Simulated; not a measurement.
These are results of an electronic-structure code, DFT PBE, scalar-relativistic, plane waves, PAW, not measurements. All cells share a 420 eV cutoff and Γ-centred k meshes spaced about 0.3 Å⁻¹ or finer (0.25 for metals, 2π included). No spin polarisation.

These are static total energies at zero pressure.

Two relaxed structures of Ge₃I:

A.

```yaml
crystal:
  lattice:
    - [3.97914, 0.00000, 0.00000]
    - [-1.98957, 3.44603, 0.00000]
    - [0.00000, 0.00000, 7.52953]
  atoms:
    - { symbol: Ge, position: [0.33333, 0.66667, 0.18369] }
    - { symbol: Ge, position: [0.66667, 0.33333, 0.81631] }
    - { symbol: Ge, position: [0.00000, 0.00000, 0.00000] }
    - { symbol: I, position: [0.00000, 0.00000, 0.50000] }
```

B.

```yaml
crystal:
  lattice:
    - [5.18604, 0.00000, 0.00000]
    - [0.00000, 5.18604, 0.00000]
    - [0.00000, 0.00000, 8.20763]
  atoms:
    - { symbol: Ge, position: [0.00000, 0.00000, 0.50000] }
    - { symbol: Ge, position: [0.50000, 0.50000, 0.50000] }
    - { symbol: Ge, position: [0.00000, 0.50000, 0.66188] }
    - { symbol: Ge, position: [0.50000, 0.00000, 0.33812] }
    - { symbol: Ge, position: [0.00000, 0.50000, 0.33974] }
    - { symbol: Ge, position: [0.50000, 0.00000, 0.66026] }
    - { symbol: I, position: [0.00000, 0.50000, 0.00155] }
    - { symbol: I, position: [0.50000, 0.00000, 0.99845] }
```

Task: Which is lower in energy, and by how much?

Result: A is lower, by 83 meV/atom. A has space group P-3m1 (No. 164), 25.8 Å³/atom and no gap on its mesh; B has space group P4/nmm (No. 129), 27.6 Å³/atom and no gap. Counting Ge atoms around I (those within 1.25 times the shortest such distance or 1.15 times the sum of covalent radii; a plus sign parts nearer from farther groups; the shortest distance is added where it is long for a bond), A has I 6+2 from 3.3 Å and B has I 2. The denser one is the lower, and pressure would at first widen the difference. Even the lower one lies +0.21 eV/atom against the reference forms of the elements (uncorrected), so neither is stable at this level. In A, around Ge on a site of symmetry 3m lie 3 Ge at 2.68 Å and 3 I at 3.31 Å; Ge on a site of symmetry -3m has 6 Ge at 2.68 Å and 2 I at 3.76 Å; I has 6 Ge at 3.31 Å, 2 Ge at 3.76 Å and 6 I at 3.98 Å. In B, Ge on a site of symmetry -4m2 is surrounded by 8 Ge at 2.91 Å and 4 Ge at 3.67 Å; Ge on a site of symmetry 4mm has 1 Ge at 2.64 Å, 1 I at 2.79 Å and 4 Ge at 2.91 Å; I has 2 Ge at 2.78–2.79 Å; 1 more site not described. Both come from trial cells of a structure search, whose lowest cell (P-3m1, 30.5 Å³/atom) lies 69 meV/atom below the lower of the two.

These runs have no spin–orbit coupling, which can matter for I. In P-3m1 an odd number of electrons in the primitive cell allows no gap without spin; a larger cell or a magnetic state could open one. Cells relaxed within their symmetry can be saddle points. Some types were kept out of the candidates beforehand, so the set may lack a known form.

Run times: 3 of the runs behind this (PBE cell relaxation; inputs of 4 to 8 atoms) took 94 s to 2.7 min of wall time each, on one thread of Arm Neoverse V2. Launch command: `dft run input.yaml --threads 1 --pin off --max-ram 2560MiB --backend cpu --events-out ev --progress --plain --runs-dir out`. The hosts were shared, and the program was a development build.
